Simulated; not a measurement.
Cu Kα1 powder pattern (kinematic, no thermal factors).
```tsv
2θ (°)	relative intensity
12.92	86
26.01	53
27.63	24
30.61	100
38.31	44
39.46	3
39.47	30
41.70	49
47.88	22
48.85	43
53.50	7
57.04	12
57.05	17
58.76	9
61.26	11
63.73	17
64.54	6
66.13	24
68.48	1
68.48	8
70.81	15
71.58	3
75.35	8
78.35	21
82.02	6
82.03	8
84.93	3
84.96	5
86.41	3
88.58	9
```

The pattern is computed from a structure relaxed with DFT PBE, scalar-relativistic, plane waves, PAW. Collinear spin, ending at -0.3 μB a primitive cell. Its elements are Al, O, Ta.

Question: Give the structure.

Answer: TaAlO4.
Space group P4/mmm (No. 123). a = 3.226 Å, b = 3.226 Å, c = 6.845 Å, α = 90.00°, β = 90.00°, γ = 90.00°
| atom | site | symmetry | x | y | z |
| --- | --- | --- | --- | --- | --- |
| Ta | 1d | 4/mmm | 0.5000 | 0.5000 | 0.5000 |
| Al | 1a | 4/mmm | 0.0000 | 0.0000 | 0.0000 |
| O | 2f | mmm. | 0.5000 | 0.0000 | 0.0000 |
| O | 2g | 4mm | 0.0000 | 0.0000 | 0.3333 |

A pattern alone doesn't exclude other cells with like lines; this is the one computed.

Another cell of TaAlO4 relaxed alike, in Pmmm, lies 0.64 eV/atom lower, so this cell isn't the stable form at this level.

The structure comes from a generated guess; another structure or a mixture of phases may lie lower.

Cost: 3 of the runs behind this (inputs of 6 atoms) took 1.7 to 7.7 min of wall time each, on one thread of Intel Xeon at 2.7 GHz. Launch command: `dft run input.yaml --threads 1 --pin off --max-ram 2560MiB --backend cpu --events-out ev --progress --plain --runs-dir out`. The hosts were shared, so the times are rough. The program was a development build.
